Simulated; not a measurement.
A free-standing Janus 2H monolayer of BaFBr at its r2SCAN geometry, run in a plane-wave code at 4 levels of theory. The cell comes from a prototype generator: it can be a known phase or a hypothetical one. No magnetic order is allowed.

The LDA input:
```yaml
crystal:
  lattice:
    - [4.2244678431, 0.0, 0.0]
    - [-2.1122339216, 3.6584964695, 0.0]
    - [0.0, 0.0, 31.2375100792]
  atoms:
    - { symbol: Ba, position: [0.3333333333, 0.6666666667, 0.2984177878] }
    - { symbol: F, position: [0.6666666667, 0.3333333333, 0.3330750907] }
    - { symbol: Br, position: [0.6666666667, 0.3333333333, 0.2328525809] }
  periodic: [true, true, false]
kpoints:
  mp_grid: { grid: [12, 12, 1] }
  band_path:
    path: [[0.0, 0.0, 0.0], [0.5, 0.0, 0.0], [0.3333333333, 0.3333333333, 0.0]]
    npoints: 1
hamiltonian:
  xc: lda
scf:
  occupations: { method: fixed }
  n_extra_bands: 4
output:
  forces: true
  stress: true
  eigenvalues: true
```

Main results, then, where recorded, the levels near the gap in eV from the Fermi energy (columns number the bands from 0), one row a point of the path (Γ, M, K):
```
Crystal: 3 atoms, lattice volume = 482.782 Å³
Symmetry: 6 space group operations
Space group: P3m1 (ITA 156)
```
```
Basis set: ecut = 420 eV, 9435 PW (Γ)
k-points: 19 of 144 (time reversal used)
SCF 1 converged in 7 iterations: F = -9272.485540 eV  dr2 = 6.30e-8
Free energy (F): -9272.485540 eV
Fermi energy:    -6.970592 eV
--- Forces (eV/Å), atoms counted from 1 ---
  atom   1  Ba      0.00000      0.00000    -0.05364
  atom   2  F       0.00000      0.00000    -0.32311
  atom   3  Br      0.00000      0.00000      0.37655
--- 2D stress c σ (N/m, compression-positive) ---
       -1.669511       0.000000       0.000000
        0.000000      -1.669511       0.000000
        0.000000       0.000000       0.000000
  P = ½ c Tr σ = -1.6695 N/m
```
```tsv
band_8	band_9	band_10	band_11	band_12	band_13	band_14
-3.102	-0.456	0.000	0.000	3.679	4.890	5.900
-2.721	-1.073	-0.279	-0.192	4.057	5.404	6.282
-2.792	-0.849	-0.569	-0.276	4.240	6.029	6.224
```

LDA gives a direct gap of 3.68 eV at Γ.

Question: Another run on the same cell gave
```
Basis set: ecut = 500 eV, 12335 PW (Γ)
k-points: 19 of 144 (time reversal used)
SCF 1 converged in 8 iterations: F = -9573.141490 eV  dr2 = 1.02e-8
Free energy (F): -9573.141490 eV
Fermi energy:    -7.027491 eV
--- Forces (eV/Å), atoms counted from 1 ---
  atom   1  Ba      0.00000      0.00000      0.00025
  atom   2  F       0.00000      0.00000      0.00013
  atom   3  Br      0.00000      0.00000    -0.00032
--- 2D stress c σ (N/m, compression-positive) ---
       -0.001206       0.000000       0.000000
        0.000000      -0.001206       0.000000
        0.000000       0.000000       0.000000
  P = ½ c Tr σ = -0.0012 N/m
```
```tsv
band_8	band_9	band_10	band_11	band_12	band_13	band_14
-3.203	-0.421	0.000	0.000	4.383	5.359	6.072
-2.857	-1.033	-0.278	-0.191	4.635	6.033	6.939
-2.928	-0.832	-0.539	-0.276	4.810	6.659	6.844
```
Which level of theory and mesh gave it?

Answer: It is r2SCAN, on 12×12×1; the blocks that differ from the first input, but for the band path:
```yaml
hamiltonian:
  xc: r2scan
```
The r2SCAN gap is direct at Γ: 4.38 eV. The mean stress is close to zero (0.00 N/m).

HSE06. Against the first input these blocks differ (the band path and keys that only write files left aside):
```yaml
kpoints:
  mp_grid: { grid: [6, 6, 1] }
hamiltonian:
  xc: hse06
```

```
Basis set: ecut = 420 eV, 9435 PW (Γ)
k-points: 7 of 36 (time reversal used)
SCF 1 stopped early in 3 iterations: F = -9546.592837 eV  dr2 = 3.83e-4
Exchange kernel: α = 0.2500, screened, ω = 0.2079 Å⁻¹, Wigner–Seitz truncation, v(0) = 1046.8663 eV·Å³, q-mesh 6×6×1
SCF 2 stopped early in 8 iterations: F = -9553.269664 eV  dr2 = 9.88e-7
hybrid outer 1: dexx = +7.148e-3 eV, tail = 1.67e-5 eV
SCF 3 converged in 6 iterations: F = -9553.269894 eV  dr2 = 1.56e-9
hybrid outer 2: dexx = +2.757e-7 eV, tail = 8.62e-9 eV, Δε = 1.59e-3 eV, ΔF = 2.43e-3 eV/Å
Free energy (F): -9553.269894 eV
Fermi energy:    -7.505720 eV
--- Forces (eV/Å), atoms counted from 1 ---
  atom   1  Ba      0.00000      0.00000    -0.05812
  atom   2  F       0.00000      0.00000    -0.00360
  atom   3  Br      0.00000      0.00000      0.06164
--- 2D stress c σ (N/m, compression-positive) ---
        0.038931       0.000000       0.000000
        0.000000       0.038931       0.000000
        0.000000       0.000000       0.000000
  P = ½ c Tr σ = 0.0389 N/m
```
```tsv
band_8	band_9	band_10	band_11	band_12	band_13	band_14
-3.823	-0.492	0.000	0.000	4.934	5.877	6.545
-3.448	-1.109	-0.336	-0.211	5.386	6.671	7.452
-3.532	-0.896	-0.590	-0.332	5.593	7.284	7.541
```

HSE06 gives a direct gap of 4.93 eV at Γ. The mean stress, 0.0 N/m, is small, and the program warns that its thresholds are loose for a hybrid's stress.

Question: Another run on the same cell gave
```
Basis set: ecut = 420 eV, 9435 PW (Γ)
k-points: 7 of 36 (time reversal used)
SCF 1 stopped early in 6 iterations: F = -9551.716740 eV  dr2 = 3.60e-4
SCF 2 stopped early in 6 iterations: F = -9550.924804 eV  dr2 = 6.23e-6
hybrid outer 1: dexx = +7.052e-3 eV, tail = 2.80e-5 eV
SCF 3 converged in 4 iterations: F = -9550.925038 eV  dr2 = 4.60e-8
hybrid outer 2: dexx = +2.923e-7 eV, tail = 1.00e-7 eV, Δε = 5.58e-3 eV
Free energy (F): -9550.925038 eV
Fermi energy:    -7.335953 eV
```
```tsv
band_16	band_17	band_18	band_19	band_20	band_21	band_22	band_23	band_24	band_25	band_26	band_27	band_28	band_29
-3.987	-3.987	-0.786	-0.786	-0.230	-0.230	0.000	0.000	4.767	4.767	5.710	5.710	6.350	6.350
-3.611	-3.611	-1.329	-1.329	-0.583	-0.583	-0.267	-0.267	5.219	5.219	6.505	6.505	7.289	7.289
-3.722	-3.667	-1.235	-0.988	-0.967	-0.607	-0.449	-0.433	5.405	5.446	7.110	7.125	7.371	7.385
```
Which level of theory and mesh gave it?

Answer: It is HSE06+SOC, judged by the exchange loop and the size of the gap (a near hybrid could fit too), with spin-orbit coupling since the bands come doubled, on 6×6×1; the blocks that differ from the first input, but for the band path:
```yaml
kpoints:
  mp_grid: { grid: [6, 6, 1] }
hamiltonian:
  xc: hse06
scf:
  occupations: { method: fixed }
  n_extra_bands: 8
magnetization:
  noncollinear: true
  spin_orbit: true
output:
  eigenvalues: true
```
HSE06+SOC gives a direct gap of 4.77 eV at Γ.

The hybrids run on coarser meshes, which limits their stresses and small splittings of levels.

Totals of different functionals, or with and without spin-orbit coupling, can't be compared.

Only the levels marked +SOC include spin-orbit coupling.

Time and hardware: 7 timed runs behind this (inputs of 3 atoms) took 5.6 s to 9.4 min of wall time each (median 30 s), on 4 threads of Arm Neoverse V2. For example: LDA single point, 5.6 s; r2SCAN single point, 13 s; r2SCAN relaxation, 30 s; HSE06 single point, 2.4 min. Launch command: `dft run input.yaml --threads 4 --pin off --max-ram 5529MiB --backend cpu --events-out ev --progress --plain --runs-dir out`. This isn't a like-for-like benchmark. The hosts were shared, so the times are rough. The program was a development build.
